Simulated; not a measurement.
WO₃ at a changed volume: O-17 NMR of the central transition

Cell: a measured structure from the Crystallography Open Database (COD), relaxed with PBE at fixed cell and then changed (volume scaled by 0.97).

Space group P6/mmm (No. 191); a = 7.2243, c = 3.8596 Å, γ = 120.00°.

```csv
site,Wyckoff,site symmetry,x,y,z
W,3f,mmm,0.5000,0.0000,0.0000
O4,3g,mmm,0.5000,0.0000,0.5000
O7,6l,mm2,0.2116,0.4231,0.0000
```

One atom of each set is listed.

Method: Kohn–Sham DFT, PBE, plane waves and PAW (field gradients read without the response of the frozen cores, which leaves them typically 4 to 6 % off), scalar-relativistic, 420 eV cutoff, Γ-centred 4×4×6 k-points, Fermi–Dirac smearing 0.02 eV.

O-17 has I = 5/2 and Q = -25.58 mb (Pyykkö 2018); at 16.4 T its Larmor frequency is ν₀ = 94.7 MHz. Only the quadrupole interaction is simulated: positions count from each site's isotropic chemical shift, and J coupling is left out, as are shift anisotropy and dipolar coupling, which fast spinning averages.

Task: What does the O-17 spectrum (fast magic-angle spinning) show for each site?

Result: 

| site | first shell | C_Q (MHz) | η | P_Q (MHz) | δ_QIS (ppm) | breadth (kHz) |
| --- | --- | --- | --- | --- | --- | --- |
| O4 | 2 W at 1.93 Å, angle 180° | -2.58 | 0.03 | 2.58 | -4.46 | 0.912 |
| O7 | 2 W at 1.87 Å, angle 150° | -1.05 | 0.14 | 1.05 | -0.744 | 0.157 |

δ_QIS = −(ν_Q²/30ν₀²)[I(I+1) − 3/4](1 + η²/3) × 10⁶ ppm with ν_Q = 3|C_Q|/[2I(2I−1)]; it falls as 1/B₀² in ppm, and the breadth as 1/B₀ in kHz.

At O4 V_zz points along the line of its two bonds (within 1°). At O7 V_zz runs parallel to the line that joins its two neighbours (within 1°).

Without spin–orbit coupling the gradients at and beside W can be off by some per cent, at some sites by more. At this changed cell the PBE pressure is 10 GPa. The atoms aren't relaxed in the changed cell (largest force 0.3 eV/Å).

Cost: the run behind this (12 atoms in its input) took 14 s on one thread of Intel Xeon Platinum 8259CL (Skylake/Cascade Lake), with a peak memory of 0.54 GiB. The command was `dft run input.yaml --threads 1 --pin off --max-ram 3072MiB --backend cpu --events-out ev --progress --plain --runs-dir out`. The host was shared, and the program was a development build.
